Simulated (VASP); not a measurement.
Write the native input for VASP 6.6.1 that does the following.

* Task: single point
* Functional: PBE
* Potentials or basis: VASP PAW PBE potentials, release 64 (Zr_sv, S)
* Cutoff: 520 eV
* k mesh: 8 × 8 × 8
* Occupations: fermi-dirac, width 0.02 eV
* Spin: no spin polarisation
* Dipole correction: no
* Further INCAR settings: ALGO = Normal; EDIFF = 1e-06; NBANDS = 19

The structure of ZrS2 lies in POSCAR:

```
ZrS2
1.0
    0.0000000000      3.1283643855      3.1283643855
    3.1283643855      0.0000000000      3.1283643855
    3.1283643855      3.1283643855      0.0000000000
Zr S
1 2
Direct
    0.0000000000      0.0000000000      0.0000000000
    0.2500000000      0.2500000000      0.2500000000
    0.7500000000      0.7500000000      0.7500000000
```

The cell was built by a generator and needn't be a form met in nature.

These files were run (other wordings do the same):

INCAR

```
SYSTEM = ZrS2
ALGO     = Normal         ! electronic algorithm
EDIFF    = 1E-6           ! SCF threshold, eV
ENCUT    = 520            ! plane-wave cutoff, eV
GGA      = PE             ! functional
ISIF     = 2              ! what is computed and relaxed
ISMEAR   = -1             ! smearing method
LASPH    = .TRUE.         ! aspherical terms in the spheres
LCHARG   = .FALSE.        ! write CHGCAR
LREAL    = .FALSE.        ! projectors in reciprocal space
LWAVE    = .FALSE.        ! write WAVECAR
NBANDS   = 19             ! bands
NELM     = 100            ! most SCF steps
PREC     = Accurate       ! precision mode
SIGMA    = 0.02           ! smearing width, eV
```

KPOINTS

```
k-points
0
G
  8 8 8
  0 0 0
```

Potentials or basis: VASP PAW PBE potentials, release 64 (Zr_sv, S).

Launch:

```console
$ cat potpaw_PBE.64/Zr_sv/POTCAR potpaw_PBE.64/S/POTCAR > POTCAR
$ mpirun -np 1 vasp_std > vasp.out
```

Results of the run:

The pressure is 0.3 GPa and the band gap on the k mesh is none (metal or under the smearing width).

Run time: 28 s on 1 thread of Intel(R) Xeon(R) Platinum 8559C (Emerald Rapids), on a shared host, peak memory 0.2 GiB.
